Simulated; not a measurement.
Computed with DFT PBE, scalar-relativistic, plane waves, PAW. Settings: cutoff 420 eV, Γ-centred meshes spaced at most about 0.3 Å⁻¹, and about 0.25 Å⁻¹ or finer for metals (2π included), Gaussian smearing. No spin polarisation.

Energies over the elements count from the elements' standard structures at the same level (Cl₂ as a molecule), with no fitted energy shifts.

Temperature and zero-point effects are left out. The comparison covers the computed candidates alone. Weakly bound directions are ill-defined at this level, which has no dispersion term. Spin–orbit coupling, which can matter for W, is left out.

A search for WCl gave 4 distinct relaxed structures. Coordination counts Cl atoms around W (those within 1.25 times the shortest such distance or 1.15 times the sum of covalent radii). Cells relaxed within their symmetry can be saddle points.

Task: What is the best candidate for WCl?

Result: The one with space group C2/m (No. 12), reached from: a relaxed cell, shaken at random and relaxed again. It has a = 5.501 Å, b = 3.176 Å, c = 9.615 Å, β = 90.6°, 21.0 Å³/atom, no gap on the mesh. W is surrounded by 3 Cl at 2.58 Å and 3 W at 2.60–2.61 Å; Cl has 3 W at 2.58 Å. Its energy over the elements is −0.27 eV/atom. It lies below the elements, which doesn't yet make it stable against other compounds or structures. An observed structure of this formula, if there is one, may be missing.

```xyz
4
Lattice="2.7507 -1.5878 0.0000 2.7507 1.5878 0.0000 -0.1032 0.0000 9.6146" Properties=species:S:1:pos:R:3 pbc="T T T"
W     3.6203    0.0000    5.7307
W     1.7780    0.0000    3.8839
Cl    1.7861    0.0000    7.5487
Cl    3.6121    0.0000    2.0659
```

Task: How much higher is the R-3m structure with 22.2 Å³/atom and coordination W 3 (reached from: a cell proposed by chemical analogy)?

Result: 175 meV/atom. It has no gap on its mesh.

Task: How much higher is the R-3m structure with 22.3 Å³/atom and coordination W 3 (reached from: TePt type (R-3m))?

Result: 175 meV/atom. It has no gap on its mesh.
